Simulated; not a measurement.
Theory: DFT PBE, scalar-relativistic, plane waves, PAW. Settings: cutoff 420 eV, Γ-centred meshes spaced at most about 0.3 Å⁻¹, and about 0.25 Å⁻¹ or finer for metals (2π included), Gaussian smearing. No spin polarisation.

Temperature and zero-point effects are left out.

Two forms of AlH5 were relaxed alike.

1.

```
Al H
1.0
     3.44562    0.00000    0.00000
     0.00000    3.44562    0.00000
     0.00000    0.00000    3.44562
Al H
1 5
Cartesian
  1.7228 1.7228 1.7228
  0.7498 0.7498 0.7498
  2.6958 2.6958 0.7498
  2.6958 0.7498 2.6958
  0.7498 2.6958 2.6958
  0.0000 0.0000 0.0000
```

2.

```
Al H
1.0
     3.51270    0.00000    0.00000
    -0.01279    3.52382    0.00000
    -0.00048   -0.00506    7.01661
Al H
2 10
Direct
  0.49087 0.50550 0.25000
  0.50913 0.49450 0.75000
  0.99463 0.49916 0.25014
  0.00537 0.50084 0.74986
  0.50259 0.00335 0.24983
  0.49741 0.99665 0.75017
  0.92856 0.03157 0.03621
  0.93631 0.04400 0.46346
  0.50000 0.50000 0.00000
  0.50000 0.50000 0.50000
  0.07144 0.96843 0.96379
  0.06369 0.95600 0.53655
```

Question: Which would you expect to be lower, and how large is the difference?

Answer: Cell 2 is lower, by 0.36 eV/atom. Cell 1 has space group P-43m (No. 215), 6.8 Å³/atom and no gap on its mesh; cell 2 has space group P-1 (No. 2), 7.2 Å³/atom and a gap of 0.25 eV. Counting H atoms around Al (those within 1.25 times the shortest such distance or 1.15 times the sum of covalent radii), cell 1 has Al 4 and cell 2 has Al 6. Cell 2 holds H–H pairs as short as in free H₂ molecules (shortest 0.75 Å); in cell 1 the shortest H–H distance is 1.30 Å. The lower one is the more open, so pressure narrows the difference. Even the lower one lies +0.08 eV/atom against the reference forms of the elements (uncorrected), a margin that errors in the energy of the gaseous reference can exceed. Origin: cell 1, invented; cell 2, invented, then shaken at random and relaxed again. Shaken at random and relaxed again, cell 1 falls into cell 2, 0.36 eV/atom lower, so it is a saddle point or a shallow minimum. Checks on cell 2: imaginary modes on a 2×2×1 q mesh (to 81i cm⁻¹).

Kohn–Sham gaps at this level usually fall short of measured ones. With hydrogen, zero-point motion can shift such differences by 10 meV/atom or more. Cells without such a test can be saddle points.
